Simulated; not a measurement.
## Calculated gradients around a point defect for KBr with Ag replacing K

Defect: Ag replacing K, neutral cell, 54 atoms; a supercell of KBr (rock salt type, Fm-3m) built from a COD entry, with the ions relaxed around the defect (PBE).

Space group Fm-3m (No. 225); a = 19.8000 Å.

```
site  Wyckoff  site symmetry       x       y       z
  Ag       4a           m-3m  0.0000  0.0000  0.0000
  K2      48h           m.m2  0.1653  0.1653  0.0000
  K5      32f            .3m  0.3332  0.1668  0.1668
 K15      24e           4m.m  0.5000  0.5000  0.3306
Br28      32f            .3m  0.1668  0.1668  0.1668
Br30      24e           4m.m  0.5000  0.5000  0.1544
Br32      48i           m.m2  0.5000  0.3331  0.3331
Br41       4b           m-3m  0.5000  0.5000  0.5000
```

One atom of each set is listed; the run and its k-mesh use a cell of 54 atoms with edges of 14.00, 14.00, 14.00 Å.

The numbers come from a DFT calculation (r2SCAN, plane waves and PAW, scalar-relativistic, 500 eV cutoff, Γ-centred 2×2×2 k-points, Fermi–Dirac smearing 0.01 eV).

Conventions: |V_zz| ≥ |V_yy| ≥ |V_xx|, η = (V_xx − V_yy)/V_zz, C_Q = eQV_zz/h.

Moments used: Q(79Br) = 308.7 mb; Q(39K) = 60.30 mb. A dash for C_Q marks nuclei without such a moment.

(1) List the sites by distance from the defect with their parameters.

Answers

(1) The run is not spin-polarised.

| site | atoms alike | distance (Å) | V_zz (10²¹ V/m²) | η | C_Q (MHz) |
| --- | --- | --- | --- | --- | --- |
| Ag | 1 | 0.00 | 0.00 | – | – |
| Br30 | 6 | 3.06 | 6.96 | 0.00 | 52.0 |
| K2 | 12 | 4.63 | -0.36 | 0.93 | -0.525 |
| Br28 | 8 | 5.72 | -0.23 | 0.00 | -1.69 |
| K15 | 6 | 6.55 | 0.54 | 0.00 | 0.784 |
| Br32 | 12 | 7.38 | 0.84 | 0.23 | 6.27 |
| K5 | 8 | 8.08 | <0.005 | – | ≈0 |
| Br41 | 1 | 9.90 | 0.00 | – | 0 |

In the pure host every site is cubic and has no gradient, so all of these come from the defect and its images.

The impurity has 6 Br at 3.06 Å.

The defect repeats with the cell of 54 atoms, so it feels its images. Br32, K5 and Br41 lie about as near to a second image as to the first, so V_zz and η there (zeros too) aren't those beside a lone defect. The relaxation keeps the site symmetry m-3m of the start, so the impurity can't leave its site; a start off the site could end lower. Without spin–orbit coupling (the program notes it for Ag) the gradients can shift by some per cent, and by up to a factor of two, as the program warns. Where η is near 1 the sign of V_zz means little.

The run behind this (54 atoms in its input) needed 1.9 min of wall time on 4 threads of Arm Neoverse V1. Launch command: `dft run input.yaml --threads 4 --pin off --max-ram 8192MiB --backend cpu --events-out ev --progress --plain --runs-dir out`. The machine was shared, so the time is rough. The program was a development build.
